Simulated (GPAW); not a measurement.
# CeN (Fm-3m) in GPAW: notebook

The runs below take CeN through single point, with PBE+U, LDA+U.

All numbers are computed with GPAW 26.7.0; they aren't measurements. Logs are shortened: lines on timing, memory, paths and dates and some standing lists are left out, and cuts for length are marked. The log counts tension as positive stress, the text compression.

### 1 The crystal as given

The structure is cubic, space group Fm-3m (No. 225). The conventional cell has a = 5.011 Å, b = 5.011 Å, c = 5.011 Å, α = 90.00°, β = 90.00°, γ = 90.00°. Ce (site symmetry m-3m) has 6 N at 2.51 Å as nearest neighbours. N (site symmetry m-3m) is surrounded by 6 Ce at 2.51 Å.

The cell was built by a generator and isn't the measured one.

### 2 Single point, PBE+U, collinear spin, random start

run.py reads:

```python
from ase import Atoms
from ase.dft.bandgap import bandgap
from ase.io import write
from ase.units import GPa
from gpaw import GPAW, PW

atoms = Atoms(['Ce', 'N'],
              cell=[[0.0, 2.50550255, 2.50550255],
                    [2.50550255, 0.0, 2.50550255],
                    [2.50550255, 2.50550255, 0.0]],
              scaled_positions=[[0.5, 0.5, 0.5],
                                [0.0, 0.0, 0.0]],
              pbc=True)
atoms.set_initial_magnetic_moments([-0.99, 0.0])

calc = GPAW(mode=PW(800),
            xc='PBE',
            kpts={'size': (7, 7, 7), 'gamma': True},
            occupations={'name': 'methfessel-paxton', 'order': 0, 'width': 0.05},
            setups={'Ce': ':f,8.0'},
            nbands=21,
            convergence={'density': 1e-05, 'energy': 1e-05},
            maxiter=150,
            txt='gpaw.txt')
atoms.calc = calc
energy = atoms.get_potential_energy()
forces = atoms.get_forces()
stress = atoms.get_stress()
calc.write('gs.gpw')
write('result.traj', atoms)
print(f'Energy: {energy:.6f} eV')
print('Forces (eV/A):')
print(forces.round(4))
print('Stress (GPa):', (stress / GPa).round(3))
print('Moments:', calc.get_magnetic_moments().round(3))
print('Fermi level:', round(calc.get_fermi_level(), 4), 'eV')
print(f'Gap: {bandgap(calc)[0]:.4f} eV, direct: {bandgap(calc, direct=True)[0]:.4f} eV')
```

Potentials or basis: GPAW PAW data sets (gpaw-data 1.2.1), pw.

Command:

```sh
> OMP_NUM_THREADS=1 python run.py
```

gpaw.txt:

```text
__  _  _
 | _ |_)|_||  |
 |__||  | ||/\| - 26.7.0

Input parameters:
  mode=PW(ecut=800.0),
  convergence={'density': 1e-05, 'energy': 1e-05},
  kpts=MonkhorstPack(size=(7, 7, 7), gamma=True),
  maxiter=150,
  nbands=21,
  occupations=Occupations(name='methfessel-paxton', order=0, width=0.05),
  setups={'Ce': ':f,8.0'},
  xc=XC(name='PBE')

Diagonalizing LCAO Hamiltonian
Converting LCAO to pw mode

               Ce

       N

Atoms  # Å, Bohr magnetons
|   | symbol |        x |        y |        z |    initial magnetic moments |
|---|--------|----------|----------|----------|-----------------------------|
| 0 |     Ce | 2.505503 | 2.505503 | 2.505503 | ( 0.0000,  0.0000, -0.9900) |
| 1 |      N | 0.000000 | 0.000000 | 0.000000 | ( 0.0000,  0.0000,  0.0000) |

Unit cell  # Å
| periodic |        x |        y |        z |  lengths |    angles |
|----------|----------|----------|----------|----------|-----------|
|      yes | 0.000000 | 2.505503 | 2.505503 | 3.543316 | 60.000000 |
|      yes | 2.505503 | 0.000000 | 2.505503 | 3.543316 | 60.000000 |
|      yes | 2.505503 | 2.505503 | 0.000000 | 3.543316 | 60.000000 |

Number of symmetries: 48
Symmetry operations  # r_c * U_cc + t_c -> r_c
|    | kind |            matrix            |
|----|------|------------------------------|
|  0 |  σ   |  1, 0, 0,  1, 0,-1,  1,-1, 0 |
|  1 |  C2  |  1, 0, 0,  1,-1, 0,  1, 0,-1 |
|  2 |  E   |  1, 0, 0,  0, 1, 0,  0, 0, 1 |
|  3 |  σ   |  1, 0, 0,  0, 0, 1,  0, 1, 0 |
|  4 |  C4  |  1, 0,-1,  1, 0, 0,  1,-1, 0 |
|  5 |  S6  |  1, 0,-1,  1,-1, 0,  1, 0, 0 |
|  6 |  σ   |  1, 0,-1,  0, 1,-1,  0, 0,-1 |
|  7 |  C3  |  1, 0,-1,  0, 0,-1,  0, 1,-1 |
|  8 |  S6  |  1,-1, 0,  1, 0, 0,  1, 0,-1 |
|  9 |  C4  |  1,-1, 0,  1, 0,-1,  1, 0, 0 |
| 10 |  C3  |  1,-1, 0,  0,-1, 1,  0,-1, 0 |
| 11 |  σ   |  1,-1, 0,  0,-1, 0,  0,-1, 1 |
| 12 |  σ   |  0, 1, 0,  1, 0, 0,  0, 0, 1 |
| 13 |  C4  |  0, 1, 0,  0, 1,-1, -1, 1, 0 |
| 14 |  C3  |  0, 1, 0,  0, 0, 1,  1, 0, 0 |
| 15 |  S6  |  0, 1, 0, -1, 1, 0,  0, 1,-1 |
| 16 |  C2  |  0, 1,-1,  1, 0,-1,  0, 0,-1 |
| 17 |  σ   |  0, 1,-1,  0, 1, 0, -1, 1, 0 |
| 18 |  S4  |  0, 1,-1,  0, 0,-1,  1, 0,-1 |
| 19 |  C4  |  0, 1,-1, -1, 1, 0,  0, 1, 0 |
| 20 |  C3  |  0, 0, 1,  1, 0, 0,  0, 1, 0 |
| 21 |  σ   |  0, 0, 1,  0, 1, 0,  1, 0, 0 |
| 22 |  S6  |  0, 0, 1,  0,-1, 1, -1, 0, 1 |
| 23 |  C4  |  0, 0, 1, -1, 0, 1,  0,-1, 1 |
| 24 |  S4  |  0, 0,-1,  1, 0,-1,  0, 1,-1 |
| 25 |  C3  |  0, 0,-1,  0, 1,-1,  1, 0,-1 |
| 26 |  C2  |  0, 0,-1,  0,-1, 0, -1, 0, 0 |
| 27 |  S6  |  0, 0,-1, -1, 0, 0,  0,-1, 0 |
| 28 |  S4  |  0,-1, 1,  1,-1, 0,  0,-1, 0 |
| 29 |  C4  |  0,-1, 1,  0, 0, 1, -1, 0, 1 |
| 30 |  C2  |  0,-1, 1,  0,-1, 0,  1,-1, 0 |
| 31 |  σ   |  0,-1, 1, -1, 0, 1,  0, 0, 1 |
| 32 |  C3  |  0,-1, 0,  1,-1, 0,  0,-1, 1 |
| 33 |  S6  |  0,-1, 0,  0, 0,-1, -1, 0, 0 |
| 34 |  S4  |  0,-1, 0,  0,-1, 1,  1,-1, 0 |
| 35 |  C2  |  0,-1, 0, -1, 0, 0,  0, 0,-1 |
| 36 |  C2  | -1, 1, 0,  0, 1, 0,  0, 1,-1 |
| 37 |  S6  | -1, 1, 0,  0, 1,-1,  0, 1, 0 |
| 38 |  S4  | -1, 1, 0, -1, 0, 1, -1, 0, 0 |
| 39 |  C3  | -1, 1, 0, -1, 0, 0, -1, 0, 1 |
| 40 |  S6  | -1, 0, 1,  0, 0, 1,  0,-1, 1 |
| 41 |  C2  | -1, 0, 1,  0,-1, 1,  0, 0, 1 |
| 42 |  C3  | -1, 0, 1, -1, 1, 0, -1, 0, 0 |
| 43 |  S4  | -1, 0, 1, -1, 0, 0, -1, 1, 0 |
| 44 |  C2  | -1, 0, 0,  0, 0,-1,  0,-1, 0 |
| 45 |  i   | -1, 0, 0,  0,-1, 0,  0, 0,-1 |
| 46 |  σ   | -1, 0, 0, -1, 1, 0, -1, 0, 1 |
| 47 |  C2  | -1, 0, 0, -1, 0, 1, -1, 1, 0 |

BZ-sampling:
  Number of BZ points: 343
  Number of IBZ points: 20

  Monkhorst-Pack size: [7, 7, 7]
  Monkhorst-Pack shift: [0, 0, 0]

K-points  # in reciprocal-cell coordinates
|     |                                coordinates |     weight |
|-----|--------------------------------------------|------------|
|   0 | (  0.00000000,   0.00000000,   0.00000000) | 0.00291545 |
|   1 | (  0.14285714,   0.14285714,   0.00000000) | 0.01749271 |
|   2 | (  0.14285714,   0.14285714,   0.14285714) | 0.02332362 |
|   3 | (  0.28571429,   0.14285714,   0.14285714) | 0.03498542 |
|   4 | (  0.28571429,   0.28571429,   0.00000000) | 0.01749271 |
|   5 | (  0.28571429,   0.28571429,   0.14285714) | 0.06997085 |
|   6 | (  0.28571429,   0.28571429,   0.28571429) | 0.02332362 |
|   7 | (  0.42857143,  -0.28571429,  -0.28571429) | 0.03498542 |
|   8 | (  0.42857143,   0.28571429,  -0.42857143) | 0.13994169 |
|   9 | (  0.42857143,   0.28571429,  -0.28571429) | 0.06997085 |
| ... |                                            |            |
|  19 | (  0.42857143,   0.42857143,   0.42857143) | 0.02332362 |

Plane wave coefficients: 1639
Cutoff: 800.0 eV

Spin-components: 2 (collinear spins)
Bands:           21
Projectors:      13
Spin-degeneracy: 1
Datatype:        complex128

Parallelization:
  kpt:    1
  domain: 1
  band:   1

Density:
  Valence electrons: 17.0
  Components: 2
  Grid points: [24 24 24]
  Charge: 0.0  # |e|

Potential:
  Grid points: [24 24 24]

species:
  Ce:
    name:    Cerium
    Z:       58.0
    valence: 12
    core:    46
    charge:  0.0  # [|e|]
    Hubbard: {U: 8.0,  # eV
              l: 3,
              scale: True}
    compensation charges:
      type: gauss
      rc: 0.35  # [Å]
      lmax: 2
    cutoffs:
      filter: 1.17  # [Å]
      core: 2.14  # [Å]
    projectors
    | kind |    occ | energy [eV] | rcut [Å] |
    |------|--------|-------------|----------|
    |   5s |  2.000 |     -40.589 |    1.164 |
    |   6s |  2.000 |      -3.745 |    1.164 |
    |   5p |  6.000 |     -23.225 |    1.164 |
    |   6p |  0.000 |      -1.348 |    1.164 |
    |   5d |  1.000 |      -3.058 |    1.164 |
    |   4f |  1.000 |      -5.376 |    1.164 |
    |    d |        |      24.153 |    1.164 |
    |    f |        |      21.835 |    1.164 |

    Using partial waves for Ce as LCAO basis

  N:
    name:    Nitrogen
    Z:       7.0
    valence: 5
    core:    2
    charge:  0.0  # [|e|]
    compensation charges:
      type: gauss
      rc: 0.18  # [Å]
      lmax: 2
    cutoffs:
      filter: 1.11  # [Å]
      core: 0.96  # [Å]
    projectors
    | kind |    occ | energy [eV] | rcut [Å] |
    |------|--------|-------------|----------|
    |   2s |  2.000 |     -18.583 |    0.603 |
    |   2p |  3.000 |      -7.089 |    0.529 |
    |    s |        |       8.629 |    0.603 |
    |    p |        |      20.123 |    0.529 |
    |    d |        |       0.000 |    0.577 |

    Using partial waves for N as LCAO basis

Reference energy: -242586.044169  # eV

eigensolver:
  PPCG
  Converge bands: occupied
  niter=2

density mixing:
  MSR1-Mixer
  Pratt-step length: 0.05
  Maximum mixing coefficient: 0.75
  Old densities: 10
  SVD Regularization: 0.005
  Good broyden scale: 1.0
  Trust region scale: 1.0
  Backstep threshold: 4.0
  History deletion threshold: 6.0
  Fourier metric: weight=20.0, sigma=0.015

occupation numbers:
  Methfessel-Paxton:
    width: 0.0500  # eV
    order: 0

poisson solver:
  ecut: 6400.0  # eV

xc functional:
  name: PBE with 2 nearest neighbor stencil

convergence criteria:
- Maximum integral of absolute [dens]ity change: 1e-05 electrons / valence electron
- Maximum [total energy] change in last 3 cyles: 1e-05 eV / valence electron
- Maximum integral of absolute [eigenst]ate change: 4e-08 eV^2 / valence electron
maximum number of iterations: 150

SCF iterations
|iter     | |      energy | eigst |  dens |  magmom |
|---------|-|-------------|-------|-------|---------|
|iter:   1| |  -15.830772 | -0.61 |       |  -0.9864|
|iter:   2| |  -15.360695 | -1.74 | -0.79 |  -0.9503|
|iter:   3| |  -14.656664 | -0.77 | -0.85 |  -0.6802|
|iter:   4| |  -14.661055 | -2.78 | -1.23 |  -0.5359|
|iter:   5| |  -14.670418 | -3.05 | -1.45 |  -0.3608|
|iter:   6| |  -14.676896 | -4.26 | -1.83 |  -0.2363|
|iter:   7| |  -14.679604 | -4.79 | -2.13 |  -0.1677|
|iter:   8| |  -14.682620 | -4.31 | -2.23 |  -0.0432|
|iter:   9| |  -14.683027 | -5.04 | -2.65 |  -0.0551|
|iter:  10| |  -14.683320 | -4.96 | -2.95 |  -0.0368|
|iter:  11| |  -14.683433 | -5.92 | -3.49 |  -0.0323|
|iter:  12| |  -14.683534 | -6.02 | -3.59 |  -0.0243|
|iter:  13| |  -14.683609 | -5.90 | -3.73 |  -0.0139|
|iter:  14| |  -14.683654c| -6.56 | -3.78 |  -0.0070|
|iter:  15| |  -14.683670c| -6.39 | -4.20 |  -0.0017|
|iter:  16| |  -14.683673c| -7.75c| -4.54 |  -0.0008|
|iter:  17| |  -14.683674c| -7.84c| -4.72 |  -0.0011|
|iter:  18| |  -14.683676c| -8.07c| -4.92 |  -0.0003|
|iter:  19| |  -14.683676c| -8.28c| -5.06c|  -0.0002|

Converged in 19 steps
Energy contributions relative to reference atoms: (reference = -242586.044169)

Energy contributions:
  Kinetic:         -49.056391
  Coulomb:          38.458767
  Zero:              2.820165
  External:          0.000000
  Xc:               -6.905404
  Entropy:          -0.001625
  Spinorbit:         0.000000
  ----------------------------
  Free energy:     -14.684489
  Extrapolated:    -14.683676

dipole moment: (-12.466918, -12.466918, -12.466918)  # |e|*Ang

Total magnetic moment: (0.000000, 0.000000, -0.000219)

Local magnetic moments
|        x |        y |         z |
|----------|----------|-----------|
| 0.000000 | 0.000000 | -0.000157 |  # Ce   0
| 0.000000 | 0.000000 |  0.000007 |  # N    1

Fermi level: 13.848
Eigenvalues  # (at kpt = [0.000, 0.000, 0.000])
| band index |      eig [eV] | occ [0-1] |      eig [eV] | occ [0-1] |
|------------|---------------|-----------|---------------|-----------|
|          0 |       -22.781 |     1.000 |       -22.781 |     1.000 |
|          1 |        -4.238 |     1.000 |        -4.238 |     1.000 |
|          2 |        -4.238 |     1.000 |        -4.238 |     1.000 |
|          3 |        -4.238 |     1.000 |        -4.238 |     1.000 |
|          4 |        -0.228 |     1.000 |        -0.228 |     1.000 |
|          5 |        11.408 |     1.000 |        11.408 |     1.000 |
[... 8 lines left out ...]
|         14 |        15.305 |     0.000 |        15.305 |     0.000 |
|         15 |        15.911 |     0.000 |        15.910 |     0.000 |
|        ... |               |           |               |           |
|         20 |        16.825 |     0.000 |        16.825 |     0.000 |

No gap
No difference between direct/indirect transitions

Forces  # eV/Ang
|        x |        y |        z |
|----------|----------|----------|
| -0.00000 | -0.00000 |  0.00000 |  # Ce   0
|  0.00000 | -0.00000 | -0.00000 |  # N    1

Stress tensor  # eV/Ang^3
|        x |        y |        z |
|----------|----------|----------|
| 0.002987 | 0.000000 | 0.000000 |
| 0.000000 | 0.002987 | 0.000000 |
| 0.000000 | 0.000000 | 0.002987 |

# Writing to gs.gpw (mode='')
```

Run time: 47 s. Hardware: 1 thread of Intel Xeon Platinum 8375C at 2.90GHz (Ice Lake), shared host; peak memory 0.21 GiB.

What came out:

| Property | Result |
| --- | --- |
| Free energy | -14.6845 eV |
| Pressure | -0.5 GPa |
| Band gap on the k mesh | none (metal or under the smearing width) |
| Net moment | 0.00 μB per cell |

Caveat: one-centre terms of the f shell are cut off; the magnetic or orbital state may not be the lowest; spin-orbit coupling is left out, which moves the levels of the heavy elements.

### 3 Single point, LDA+U, collinear spin, zero start

run.py reads:

```python
from ase.dft.bandgap import bandgap
from ase.io import read, write
from ase.units import GPa
from gpaw import GPAW, PW

atoms = read('CeN.xyz')
atoms.set_initial_magnetic_moments([0.0, 0.0])

calc = GPAW(mode=PW(800),
            xc='LDA',
            kpts={'size': (7, 7, 7), 'gamma': True},
            occupations={'name': 'methfessel-paxton', 'order': 0, 'width': 0.05},
            setups={'Ce': ':f,4.0'},
            spinpol=True,
            nbands=21,
            convergence={'density': 1e-05, 'energy': 1e-05},
            maxiter=150,
            txt='gpaw.txt')
atoms.calc = calc
energy = atoms.get_potential_energy()
forces = atoms.get_forces()
stress = atoms.get_stress()
calc.write('gs.gpw')
write('result.traj', atoms)
print(f'Energy: {energy:.6f} eV')
print('Forces (eV/A):')
print(forces.round(4))
print('Stress (GPa):', (stress / GPa).round(3))
print('Moments:', calc.get_magnetic_moments().round(3))
print('Fermi level:', round(calc.get_fermi_level(), 4), 'eV')
print(f'Gap: {bandgap(calc)[0]:.4f} eV, direct: {bandgap(calc, direct=True)[0]:.4f} eV')
```

CeN.xyz reads:

```xyz
2
Lattice="0.0000000000 2.5055025500 2.5055025500 2.5055025500 0.0000000000 2.5055025500 2.5055025500 2.5055025500 0.0000000000" Properties=species:S:1:pos:R:3 pbc="T T T"
Ce     2.5055025500      2.5055025500      2.5055025500
N      0.0000000000      0.0000000000      0.0000000000
```

Potentials or basis: the program's PAW data sets (release 1.2.1) made for this functional, pw.

Command:

```sh
> OMP_NUM_THREADS=1 python run.py
```

It took 30 s on 1 thread of Intel Xeon Platinum 8375C at 2.90GHz (Ice Lake), shared host; peak memory 0.2 GiB.

It converged, with:

* Free energy: -17.5525 eV
* Pressure: -7.2 GPa
* Band gap on the k mesh: none (metal or under the smearing width)
* Net moment: 0.00 μB per cell

Levels at points of the mesh, in eV from the Fermi level:
Spin up:
```
           k point  band 6  band 7  band 8  band 9  band 10  band 11  band 12  band 13
(0.00, 0.00, 0.00)   -2.22   -2.22   -2.22    0.09     1.11     1.11     1.11     1.25
```
Spin down:
```csv
k point,band 7,band 8,band 9,band 10,band 11,band 12
"(0.00, 0.00, 0.00)",-2.22,-2.22,0.09,1.11,1.11,1.11
```

Caveat: one-centre terms of the f shell are cut off; the magnetic or orbital state may not be the lowest; spin-orbit coupling is left out, which moves the levels of the heavy elements.

(Part 1 of 2 ends here.)
